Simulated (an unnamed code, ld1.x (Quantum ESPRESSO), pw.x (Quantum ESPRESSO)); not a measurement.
## From atom to crystal: TM potential for zirconium (Zr)

ld1.x (Quantum ESPRESSO) 7.5 input, shortened:

```
&input
   title='Zr', zed=40., rel=1, dft='PBESOL', iswitch=3,
   config='[Kr] 4d2 4f-2 5s1 5p0'
 /
 &inputp
   pseudotype=2, tm=.true., lloc=-2, rcloc=2.75,
   nlcc=.true., rcore=1.40
 /
4
5S  1  0   1.00   0.00  2.30  2.30  0.0
5P  2  1   0.00   0.00  3.75  3.75  0.0
4D  3  2   2.00   0.00  1.70  1.70  0.0
4F  4  3  -2.00   0.30  3.75  3.75  0.0
 &test
   configts(1)='4d2 5s1 5p0'
 /
```

Crystal test: fcc Zr in pw.x 7.5, no spin, 13³ k-points, Fermi–Dirac smearing 0.01 Ry, cutoffs 50/200 Ry. The reference is all-electron LAPW (unnamed code) with the same functional, mesh and smearing; V0 and B0 come from Birch–Murnaghan fits to the pressures at five volumes. Errors are pseudo minus all-electron; Δ is the rms difference of the E(V) curves that follow from these fits, minima aligned, over ±6 % about the mean V0. Mesh and smearing are coarse, so the numbers serve the comparison and aren't converged zero-temperature values; the lattice is a test structure that the element need not adopt.

All-electron: a0 = 4.471 Å (V0 = 22.34 Å³/atom), B0 = 94.3 GPa.

**Question.** How far does the potential miss the all-electron equation of state?

**Answer.** mean pressure error (GPa): -2.49; a0 (Å): 4.432; a0 error (%): -0.86; B0 error (%): +5.7; Δ (meV/atom): 12.0. The largest radius (3.75 bohr) exceeds half the bond length (2.98 bohr), so the spheres overlap, which is one possible source of error among others. This is a poor potential for the solid. The logarithmic derivative shows an extra or strongly shifted pseudo pole above the reference energy (s near 0.51 Ry).

```
V (Å³/atom)  P all-electron (GPa)  P pseudo (GPa)
     21.157                  5.57            2.95
     21.714                  2.78            0.24
     22.271                  0.28           -2.21
     22.828                 -1.98           -4.40
     23.385                 -4.02           -6.38
```

**Question.** At the middle volume, how do free energy and pressure move when the wave cutoff is lowered (ecutrho kept at four times it)?

**Answer.**

```
cutoff (Ry)  shift of F (meV/atom)  shift of P (GPa)
         22                 +571.4            -11.86
         30                  +99.7             -3.09
         40                   +7.9             -0.45
```

The run at the middle volume (84 k-points, 8 iterations) took about 10 s on one core of a shared host (Neoverse-V1, 32 threads, 247 GiB, load 19).
